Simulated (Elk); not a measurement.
**Deep levels in ThTe**

```
Th Te
1.0
     3.85137    0.00000    0.00000
     0.00000    3.85137    0.00000
     0.00000    0.00000    3.85137
Th Te
1 1
Direct
  0.50000 0.50000 0.50000
  0.00000 0.00000 0.00000
```

Atoms are numbered in the order listed.

The cell was built from the prototype and relaxed in the same program, and has space group Pm-3m; it needn't be a known or the stable phase.

These are results of DFT, PBE, all-electron APW+lo, Dirac cores, scalar-relativistic bands in Elk 11.2.3 with local patches, not measurements.

Sampling and basis: a Γ-centred 9×9×9 k mesh, Fermi–Dirac smearing of 0.0544 eV, R·Kmax = 8 on the mean sphere radius, lmax = 10, no spin polarisation; local orbitals for empty d or f shells were added to the species files; no run of a second program bears this one out, and levels, gaps and moments can depend on Elk's basis and start.

Levels are Kohn–Sham eigenvalues in eV below the Fermi level. Cores are solved by the Dirac equation on point nuclei, without Breit or QED terms; the bands are scalar-relativistic. These are initial-state values: measured binding energies are usually larger (except deep s levels of the heaviest atoms), while splittings and shifts carry over better.

Th1 (sphere radius 3.00 bohr, 87.56 e inside): 1s 109812.8, 2s 20335.6, 2p1/2 19590.0, 2p3/2 16155.0, 3s 5091.2, 3p1/2 4753.7, 3p3/2 3966.8, 3d3/2 3430.0, 3d5/2 3268.7, 4s 1275.53, 4p1/2 1124.70, 4p3/2 921.91, 4d3/2 681.00, 4d5/2 643.51, 4f5/2 327.54, 4f7/2 317.98, 5s 276.21, 5p1/2 218.88, 5p3/2 172.44

**Question.** List the core levels of Te2.

**Answer.** 1s 31603.0, 2s 4841.3, 2p1/2 4535.5, 2p3/2 4261.0, 3s 960.17, 3p1/2 834.48, 3p3/2 783.32, 3d3/2 561.71, 3d5/2 551.01, 4s 160.12, 4p1/2 116.93, 4p3/2 107.23.

**Question.** What are the spin–orbit splittings of the core shells of Th1?

**Answer.** 2p 3435.0 eV, 3p 786.9 eV, 3d 161.3 eV, 4p 202.8 eV, 4d 37.5 eV, 4f 9.6 eV, 5p 46.4 eV.

Cost: a run of the Elk calculation behind this (2 atoms in its input) took 64 s on one thread of Intel Xeon 6975P-C (Granite Rapids). Command: `OMP_NUM_THREADS=1 elk`. The host was shared, so the time is rough.
